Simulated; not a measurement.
# CeSiO₄ (zircon structure)

The computed numbers are results of PBE, scalar-relativistic (no spin polarisation) in a plane-wave PAW code at 420 eV, Γ-centred 6×6×6 mesh, 0.05 eV Gaussian smearing; PAW files: the program's generated set soft_2.

```
Si Ce O
1.0
    -3.52896    3.52896    3.13531
     3.52896   -3.52896    3.13531
     3.52896    3.52896   -3.13531
Si Ce O
2 2 8
Direct
  0.50000 0.50000 0.00000
  0.25000 0.75000 0.50000
  0.75000 0.25000 0.50000
  0.00000 0.00000 0.00000
  0.15217 0.33068 0.82148
  0.59783 0.91932 0.67852
  0.24080 0.91932 0.32148
  0.50920 0.33068 0.17852
  0.66932 0.84783 0.17852
  0.08068 0.75920 0.67852
  0.08068 0.40217 0.32148
  0.66932 0.49080 0.82148
```

The start was a prototype's sites filled with these elements; the Crystallography Open Database holds the compound in this structure.

The run above is the reference. The same cell was run again with other input settings; several of them aren't fit for production, so the rows show the settings' effect and aren't properties of the material.

```tsv
keys changed	outcome	ΔE (meV/atom)	P (GPa)	gap on the mesh (eV)	cell moment (μB)	largest force component (eV/Å)	SCF iterations	rough core-seconds	new warnings
none (reference)	converged	0.0	0.0	1.50	–	0.000	–	–	–
basis.ecutwfc: 420 → "300 eV"	converged	306.1	0.2	1.54	–	0.029	10	21	cutoff below recommended
hamiltonian.pseudopotentials: {"kind": "paw", "source": "jth"}	converged	–	0.8	1.47	–	0.191	9	22	cutoff below recommended; radial quadrature taken
kpoints.mp_grid.grid: [6, 6, 6] → [4, 4, 4]	converged	0.0	0.0	1.49	–	0.000	8	9	–
hamiltonian.hubbard: {"sites": [{"species": "Ce", "l": "f", "u_eff": 8.0}], "double_counting": "fll"}	converged	–	-0.6	2.04	–	0.073	15	70	–
scf.occupations.width: 0.05 → 0.1	converged	0.0	0.0	1.50	–	0.000	8	17	–
scf.convergence.dr2_threshold: 1e-05	converged	0.0	0.0	1.50	–	0.000	7	16	force scf threshold loose; stress scf threshold loose
```

These changes also left energy (to 0.1 meV/atom), pressure, gap, moment and forces as in the reference: scf.lower_state_search: "light".

ΔE is the energy with the smearing extrapolated to zero. It is left out where the change alters the Hamiltonian or the spin treatment. The varied runs start from atomic densities (corrected by the program's trained start where that serves), with the default search for lower states unless a row changes it.

What happens with these changes: total_charge: -1?

outcome converged, P (GPa) -0.1, gap on the mesh (eV) metal, largest force component (eV/Å) 0.484, SCF iterations 10, rough core-seconds 30.

What happens with these changes: scf.occupations.method: "gaussian" → "cold"; scf.occupations.width: 0.05 → 0.2; hamiltonian.pseudopotentials: {"kind": "paw", "source": "jth"}?

outcome converged, P (GPa) 0.8, gap on the mesh (eV) 1.47, largest force component (eV/Å) 0.191, SCF iterations 9, rough core-seconds 22, new warnings cutoff below recommended; radial quadrature taken.

Other pseudopotential files need their own cutoff; where it is too low, pressure and moments show the cutoff and not the files.

Of the reference: Scalar-relativistic only: spin–orbit splittings of the heavy atoms' levels are missing. The relaxed cell is 4 % larger in volume than the cell of this structure in the Crystallography Open Database (12.49 Å³/atom, 2000).

Hardware used for the timed runs behind this: 4 threads of Arm Neoverse V1. The hosts were shared with other jobs. The program was a development build.
